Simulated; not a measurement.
Input

```yaml
crystal:
  lattice:
    - [2.6770829366, 0.0, 0.0]
    - [0.0, 2.6770829366, 0.0]
    - [0.0, 0.0, 2.6770829366]
  atoms:
    - { symbol: Ge, position: [0.0, 0.0, 0.0] }
hamiltonian:
  xc: pbe
  pseudopotentials:
    kind: paw
    paw:
      Ge: "pseudopotentials/Ge.paw"
basis:
  ecutwfc: 420
  fft_grid_basis: typed
kpoints:
  mp_grid: { grid: [13, 13, 13], shift: [0, 0, 0] }
magnetization:
  spin_polarized: false
scf:
  occupations: { method: fermi_dirac, width: 0.1 }
  lower_state_search: "off"
output:
  stress: true
```

Terminal output

```
Engine: dft, x86_64-unknown-linux-gnu
Pseudopotentials: kind: paw
Pseudopotential: Ge, paw, valence charge 14, recommended cutoff 420 eV (normal) 
Functional definition: PBE
  parameter kappa = 0.804
  parameter beta = 0.06672455060314922
  exchange = pbe_x(kappa = kappa, mu = beta*pi^2/3)
  correlation = pbe_c(beta = beta)
Crystal: 1 atoms, lattice volume = 19.186 Å³
Basis set: ecut = 420 eV, 389 PW (Γ)
Bands: 11, of which v1, the nominal top of the filled ones, is band 7 counted from 1 (6 counted from 0)
Symmetry: 48 space group operations
Space group: Pm-3m (ITA 221), of the structure as read, at distance tolerance 2.7e-5 Å
k-points: 84 of 2197
Non-local potential: Ge, projectors of the file, l = 0: 2, l = 1: 2, l = 2: 3, l = 3: 1
PAW form: soft (Blöchl's): semilocal exchange-correlation on the pseudo side does not see the compensation charge
PAW one-centre angular grid: Ge, 590 points (default); XC on 64 Gauss nodes
Initial density: superposition of atomic densities (neutral atoms: chi_scale 0, normalization atom), corrected by the library's trained network
Initial wavefunctions: pseudopotential atomic-orbital guess
Functional: x = pbe(κ = 0.804, μ = 0.2195149727645171), c = pbe(β = 0.06672455060314922)
SCF iter   1: F=—  HF=-4294.745821 eV  |F-HF|=—  |Δ(HF+E_count)|=         —  Δρ=9.82e-4  dr2=9.30e-5  ethr=1.77e-3  ⟨swp⟩=5.0  Hψ=5315  notcnv=0
SCF iter   2: F=—  HF=-4294.745711 eV  |F-HF|=—  |Δ(HF+E_count)|=   1.10e-4  Δρ=7.25e-4  dr2=4.96e-5  ethr=6.64e-7  ⟨swp⟩=2.0  Hψ=2097  notcnv=0
SCF iter   3: F=—  HF=-4294.745770 eV  |F-HF|=—  |Δ(HF+E_count)|=   5.93e-5  Δρ=2.22e-4  dr2=6.11e-6  ethr=3.54e-7  ⟨swp⟩=2.0  Hψ=1483  notcnv=0
SCF iter   4: F=—  HF=-4294.745777 eV  |F-HF|=—  |Δ(HF+E_count)|=   6.81e-6  Δρ=7.44e-5  dr2=4.79e-7  ethr=4.37e-8  ⟨swp⟩=3.0  Hψ=1525  notcnv=0
SCF iter   5: F=—  HF=-4294.745776 eV  |F-HF|=—  |Δ(HF+E_count)|=   3.53e-7  Δρ=2.35e-5  dr2=5.81e-8  ethr=3.42e-9  ⟨swp⟩=2.0  Hψ=1502  notcnv=0
SCF iter   6: F=-4294.745776 eV  HF=-4294.745776 eV  |F-HF|=2.23e-8  |Δ(HF+E_count)|=   7.32e-8  Δρ=8.60e-6  dr2=7.44e-9  ethr=4.15e-10  ⟨swp⟩=4.0  Hψ=2549  notcnv=0
SCF 1 converged in 6 iterations: F = -4294.745776 eV  dr2 = 7.44e-9
SCF converged after 6 iterations
Free energy (F): -4294.745776 eV
Harris-Foulkes:  -4294.745776 eV  (|F-HF|=2.23e-8)
Internal energy: -4294.731549 eV  (E = F + TS)
E sigma→0 (E₀):  -4294.738663 eV
Entropy (-TS):   -0.014228 eV (-14.228 meV/atom)
Fermi energy:    10.614616 eV
--- Per-component energies (eV) ---
  E_band       = -118.535679
  E_kinetic    = 110.990140
  E_local      = -2194.147695  (includes V_loc(G=0)·N_el)
  E_nonlocal   = 416.647361
  E_hartree    = 960.972984
  E_xc         = -75.704055
  E_vxc        = -64.743768  (∫ρ·V_xc dr)
  E_paw        = -2017.871799  (= ΣΔE_a)
  E_vpaw       = -309.233413  (= ΣTr[D̂ρ^β])
  E_aug_tail   = 0.000335  (compensation charges beyond the density's cutoff)
  E_ewald      = -1495.618821
  E_smearing   = -0.014228  (= −TS)
  E_closure    = -0.000000  (closes the sum)
  Σ components = -4294.745776   (vs F -4294.745776, Δ=0.00e0)
--- Stress (GPa, compression-positive) ---
        2.897645       0.000000       0.000000
        0.000000       2.897645      -0.000000
        0.000000       0.000000       2.897645
  P = ⅓ Tr σ = 2.8976 GPa (28.976 kbar)
```

Launched by

```sh
dft run input.yaml --threads 1 --pin off --max-ram 3584MiB --backend cpu --events-out ev --progress --plain --runs-dir out
```

On 1 thread of Intel(R) Xeon(R) Platinum 8259CL CPU @ 2.50GHz (Skylake/Cascade Lake) (shared host) this took about 1.9 s of wall time and 1.7 s of CPU time.
